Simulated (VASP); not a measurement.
# Al: stacking-fault energies

Al, Fm-3m (no. 225), 12 atoms in the cell. PBE, tilted supercell; PAW potentials Al (PBE set).

Layers: 12; Slip plane: (111); Slip vector: 1/6<112>.

## Input

INCAR.step1:
```
SYSTEM = Al
ALGO     = Normal         ! electronic algorithm
EDIFF    = 1E-7           ! SCF threshold, eV
EDIFFG   = -0.005         ! ionic threshold
ENCUT    = 360            ! plane-wave cutoff, eV
IBRION   = 2              ! ionic algorithm
ISIF     = 3              ! what is computed and relaxed
ISMEAR   = 1              ! smearing method
KPAR     = 4            
LASPH    = .True.         ! aspherical terms in the spheres
LCHARG   = .False.        ! write CHGCAR
LREAL    = .False.        ! projectors in reciprocal space
LWAVE    = .False.        ! write WAVECAR
NELM     = 100            ! most SCF steps
NSW      = 30             ! ionic steps
PREC     = Accurate       ! precision mode
SIGMA    = 0.15           ! smearing width, eV
```

INCAR.step2:
```
SYSTEM = Al
ALGO     = Normal         ! electronic algorithm
EDIFF    = 1E-6           ! SCF threshold, eV
ENCUT    = 390            ! plane-wave cutoff, eV
ISMEAR   = 1              ! smearing method
KPAR     = 4            
LASPH    = .True.         ! aspherical terms in the spheres
LCHARG   = .False.        ! write CHGCAR
LREAL    = .False.        ! projectors in reciprocal space
LWAVE    = .False.        ! write WAVECAR
NCORE    = 2            
NELM     = 100            ! most SCF steps
PREC     = Accurate       ! precision mode
SIGMA    = 0.05           ! smearing width, eV
```

INCAR.step3, as INCAR.step2 but for:
```
+ EDIFFG = -0.02
+ IBRION = 2
+ NSW = 20
```

KPOINTS.step1:
```
k-points
0
Gamma
  14 14 14
```

KPOINTS.step2:
```
Automatic mesh
0
Gamma
  16 16 2
  0 0 0
```

POSCAR.step1:
```
Al
1.0
    0.0000000000      2.0248050000      2.0248050000
    2.0248050000      0.0000000000      2.0248050000
    2.0248050000      2.0248050000      0.0000000000
Al
1
Direct
    0.0000000000      0.0000000000      0.0000000000
```

POSCAR.step2:
```
Al
1.0
    2.0176216977     -2.0176216977      0.0000000000
    0.0000000000      2.0176216977     -2.0176216977
   16.1409735815     16.1409735815     16.1409735815
Al
12
Direct
    0.6666666670      0.3333333330      0.0416666670
    0.0000000000      0.0000000000      0.1250000000
    0.3333333330      0.6666666670      0.2083333330
    0.6666666670      0.3333333330      0.2916666670
    0.0000000000      0.0000000000      0.3750000000
    0.3333333330      0.6666666670      0.4583333330
    0.6666666670      0.3333333330      0.5416666670
    0.0000000000      0.0000000000      0.6250000000
    0.3333333330      0.6666666670      0.7083333330
    0.6666666670      0.3333333330      0.7916666670
    0.0000000000      0.0000000000      0.8750000000
    0.3333333330      0.6666666670      0.9583333330
```

POSCAR.step3:
```
Al
1.0
    2.0176216977     -2.0176216977      0.0000000000
    0.0000000000      2.0176216977     -2.0176216977
   15.8047032985     16.3091087230     16.3091087230
Al
12
Selective dynamics
Direct
    0.6736111110      0.3368055560      0.0416666670  F F T
    0.0208333330      0.0104166670      0.1250000000  F F T
    0.3680555560      0.6840277780      0.2083333330  F F T
    0.7152777780      0.3576388890      0.2916666670  F F T
    0.0625000000      0.0312500000      0.3750000000  F F T
    0.4097222220      0.7048611110      0.4583333330  F F T
    0.7569444440      0.3784722220      0.5416666670  F F T
    0.1041666670      0.0520833330      0.6250000000  F F T
    0.4513888890      0.7256944440      0.7083333330  F F T
    0.7986111110      0.3993055560      0.7916666670  F F T
    0.1458333330      0.0729166670      0.8750000000  F F T
    0.4930555560      0.7465277780      0.9583333330  F F T
```

POSCAR.step4:
```
Al
1.0
    2.0176216977     -2.0176216977      0.0000000000
    0.0000000000      2.0176216977     -2.0176216977
   15.4684330156     16.4772438644     16.4772438644
Al
12
Selective dynamics
Direct
    0.6805555560      0.3402777780      0.0416666670  F F T
    0.0416666670      0.0208333330      0.1250000000  F F T
    0.4027777780      0.7013888890      0.2083333330  F F T
    0.7638888890      0.3819444440      0.2916666670  F F T
    0.1250000000      0.0625000000      0.3750000000  F F T
    0.4861111110      0.7430555560      0.4583333330  F F T
    0.8472222220      0.4236111110      0.5416666670  F F T
    0.2083333330      0.1041666670      0.6250000000  F F T
    0.5694444440      0.7847222220      0.7083333330  F F T
    0.9305555560      0.4652777780      0.7916666670  F F T
    0.2916666670      0.1458333330      0.8750000000  F F T
    0.6527777780      0.8263888890      0.9583333330  F F T
```

POSCAR.step5:
```
Al
1.0
    2.0176216977     -2.0176216977      0.0000000000
    0.0000000000      2.0176216977     -2.0176216977
   15.1321627327     16.6453790059     16.6453790059
Al
12
Selective dynamics
Direct
    0.6875000000      0.3437500000      0.0416666670  F F T
    0.0625000000      0.0312500000      0.1250000000  F F T
    0.4375000000      0.7187500000      0.2083333330  F F T
    0.8125000000      0.4062500000      0.2916666670  F F T
    0.1875000000      0.0937500000      0.3750000000  F F T
    0.5625000000      0.7812500000      0.4583333330  F F T
    0.9375000000      0.4687500000      0.5416666670  F F T
    0.3125000000      0.1562500000      0.6250000000  F F T
    0.6875000000      0.8437500000      0.7083333330  F F T
    0.0625000000      0.5312500000      0.7916666670  F F T
    0.4375000000      0.2187500000      0.8750000000  F F T
    0.8125000000      0.9062500000      0.9583333330  F F T
```

POSCAR.step6:
```
Al
1.0
    2.0176216977     -2.0176216977      0.0000000000
    0.0000000000      2.0176216977     -2.0176216977
   14.7958924497     16.8135141474     16.8135141474
Al
12
Selective dynamics
Direct
    0.6944444440      0.3472222220      0.0416666670  F F T
    0.0833333330      0.0416666670      0.1250000000  F F T
    0.4722222220      0.7361111110      0.2083333330  F F T
    0.8611111110      0.4305555560      0.2916666670  F F T
    0.2500000000      0.1250000000      0.3750000000  F F T
    0.6388888890      0.8194444440      0.4583333330  F F T
    0.0277777780      0.5138888890      0.5416666670  F F T
    0.4166666670      0.2083333330      0.6250000000  F F T
    0.8055555560      0.9027777780      0.7083333330  F F T
    0.1944444440      0.5972222220      0.7916666670  F F T
    0.5833333330      0.2916666670      0.8750000000  F F T
    0.9722222220      0.9861111110      0.9583333330  F F T
```

Commands (each step's output is kept before the next begins):
```
cat potpaw_PBE.64/Al/POTCAR > POTCAR
cp INCAR.step1 INCAR
cp KPOINTS.step1 KPOINTS
cp POSCAR.step1 POSCAR
mpirun -np 8 vasp_std > vasp.out
rm WAVECAR CHG
cp INCAR.step2 INCAR
cp KPOINTS.step2 KPOINTS
cp POSCAR.step2 POSCAR
mpirun -np 8 vasp_std > vasp.out
rm WAVECAR CHG
cp INCAR.step3 INCAR
cp POSCAR.step3 POSCAR
mpirun -np 8 vasp_std > vasp.out
rm WAVECAR CHG
cp POSCAR.step4 POSCAR
mpirun -np 8 vasp_std > vasp.out
rm WAVECAR CHG
cp POSCAR.step5 POSCAR
mpirun -np 8 vasp_std > vasp.out
rm WAVECAR CHG
cp POSCAR.step6 POSCAR
mpirun -np 8 vasp_std > vasp.out
```

## Result

- Stable fault (mJ/m²): 147
- Highest of the places run (mJ/m²): 188
- Fault area a cell (Å²): 7.051

Energy along the slip:

| Share of the slip vector | mJ/m² |
|---|---|
| 0.00 | 0 |
| 0.25 | 76 |
| 0.50 | 177 |
| 0.75 | 188 |
| 1.00 | 147 |

Limits: the atoms relax along the third lattice vector alone, which leans a little with the slip; the slip tilts the cell and so moves its k mesh: in metals the stable fault's energy is sure to about 30 mJ/m² alone, so a small one isn't resolved.

VASP 6.6.1 took 1067 s on 8 cores (Intel Xeon Platinum 8375C @ 2.90GHz (Ice Lake)), a shared host.
